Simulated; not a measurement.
Level of theory: DFT PBE, scalar-relativistic, plane waves, PAW. Settings: cutoff 420 eV, Γ-centred meshes spaced at most about 0.3 Å⁻¹, and about 0.25 Å⁻¹ or finer for metals (2π included), Gaussian smearing. No spin polarisation.

Each guess is relaxed in cell and atoms at zero pressure, on a coarse mesh first where it starts far from rest and then on a converged one. The steps can't lower the symmetry of the start, but it can rise. Energies are static (0 K, no zero-point motion).

Two unrelaxed guesses for Ga2SeS3:

A.

```
Ga Se S
1.0
     3.46385    0.00000    0.00000
     0.00000    3.46385    0.00000
     0.00000    0.00000   10.61681
Ga Se S
2 1 3
Direct
  0.00000 0.00000 0.33928
  0.00000 0.00000 0.66072
  0.00000 0.00000 0.00000
  0.50000 0.50000 0.18173
  0.50000 0.50000 0.50000
  0.50000 0.50000 0.81827
```

B.

```
Ga Se S
1.0
     4.82290    0.00000    0.00000
    -2.41145    4.17676    0.00000
     0.00000    0.00000    7.94812
Ga Se S
2 1 3
Direct
  0.33333 0.66667 0.00000
  0.66667 0.33333 0.00000
  0.00000 0.00000 0.50000
  0.00000 0.00000 0.21903
  0.00000 0.00000 0.78097
  0.00000 0.00000 0.00000
```

Problem. Do they relax into the same structure? If not, which is lower?

Solution. No. A ends lower, by 201 meV/atom. A: P4/mmm at 21.2 Å³/atom → P4/mmm at 17.5 Å³/atom; B: P6/mmm at 26.7 Å³/atom → P6/mmm at 33.9 Å³/atom. Counting S atoms around Ga and Se (those within 1.25 times the shortest such distance or 1.15 times the sum of covalent radii, 1.27 where that leaves under three; the shortest distance is added where it exceeds 1.18 times the sum of covalent radii), the end of A has Ga 8 from 2.7 Å, Se 8 from 2.9 Å and the end of B has Ga 3 from 2.9 Å, Se 2. The end of B holds S–S units of three or more atoms (shortest 2.41 Å); in the end of A the shortest S–S distance is 3.14 Å. End of A. Conventional cell: a = 3.262 Å, c = 9.881 Å. Around Ga lie 8 S at 2.74–2.84 Å, 5 Ga at 3.26–3.32 Å and 1 Se at 3.28 Å; Se has 8 S at 2.92 Å, 4 Se at 3.26 Å and 2 Ga at 3.28 Å; around S on a site of symmetry 4mm lie 4 Ga at 2.74 Å, 4 Se at 2.92 Å, 5 S at 3.14–3.26 Å and 1 S at 3.59 Å; 1 more site not described. End of B. Conventional cell: a = 5.006 Å, c = 9.369 Å. Around Ga lie 3 S at 2.89 Å, 3 Ga at 2.89 Å and 6 S at 3.76 Å; Se is surrounded by 2 S at 2.28 Å; around S on a site of symmetry 6mm lie 1 Se at 2.28 Å, 1 S at 2.41 Å and 6 Ga at 3.76 Å; 1 more site not described.

Ends held by symmetry can be saddle points. Neither end is the lowest form computed: that has space group P1 (No. 1) and lies 0.67 eV/atom below the better end. Even the lowest of the cells shown lies +0.28 eV/atom against the elements. Some candidate types were left out of the draw beforehand, so a known form may be missing.
